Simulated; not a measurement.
# Density of states of SbAs

```cif
data_structure
_symmetry_space_group_name_H-M 'Fm-3m'
_symmetry_Int_Tables_number 225
_cell_length_a 5.8476
_cell_length_b 5.8476
_cell_length_c 5.8476
_cell_angle_alpha 90.000
_cell_angle_beta 90.000
_cell_angle_gamma 90.000
_cell_volume 199.96
loop_
_atom_site_label
_atom_site_type_symbol
_atom_site_symmetry_multiplicity
_atom_site_Wyckoff_symbol
_atom_site_fract_x
_atom_site_fract_y
_atom_site_fract_z
_atom_site_occupancy
Sb1 Sb 4 a 0.00000 0.00000 0.00000 1
As1 As 4 b 0.50000 0.00000 0.00000 1
```

The runs use the primitive cell with vectors (0.000, 2.924, 2.924), (2.924, 0.000, 2.924), (2.924, 2.924, 0.000) Å, to which the k mesh refers.

The structure comes from a relaxation in the same program, started in the rocksalt type, and has space group Fm-3m. Whether it is a known phase or the ground state wasn't checked.

Spin–orbit coupling is left out, though it moves levels of the heavy atoms by tenths of an eV or more.

All numbers below come from an electronic-structure code, DFT, PBE, all-electron LAPW, scalar-relativistic.

Numerical set-up: a Γ-centred 11×11×11 k mesh, Fermi–Dirac smearing of 0.05 eV, basis error target 1 meV/atom, no spin polarisation.

States per eV and cell, averaged over 0.6 eV, from -12.4 to 3.6 eV, with energies (bin centres) from the Fermi level; empty bins are left out. 

| E (eV) | total |
| --- | --- |
| -12.2 | 0.52 |
| -11.6 | 0.77 |
| -11.0 | 1.41 |
| -10.4 | 0.17 |
| -9.8 | 0.28 |
| -9.2 | 1.15 |
| -8.6 | 0.78 |
| -8.0 | 0.57 |
| -7.4 | 0.28 |
| -6.8 | 0.16 |
| -6.2 | 0.11 |
| -5.6 | 0.39 |
| -5.0 | 0.60 |
| -4.4 | 0.87 |
| -3.8 | 1.28 |
| -3.2 | 1.35 |
| -2.6 | 1.33 |
| -2.0 | 1.34 |
| -1.4 | 1.16 |
| -0.8 | 1.25 |
| -0.2 | 0.47 |
| 0.4 | 0.81 |
| 1.0 | 1.19 |
| 1.6 | 0.95 |
| 2.2 | 0.96 |
| 2.8 | 1.27 |
| 3.4 | 1.23 |

The run behind this (2 atoms in its input) took 19 s (wall time) on one thread (processor not recorded). The program was a development build.
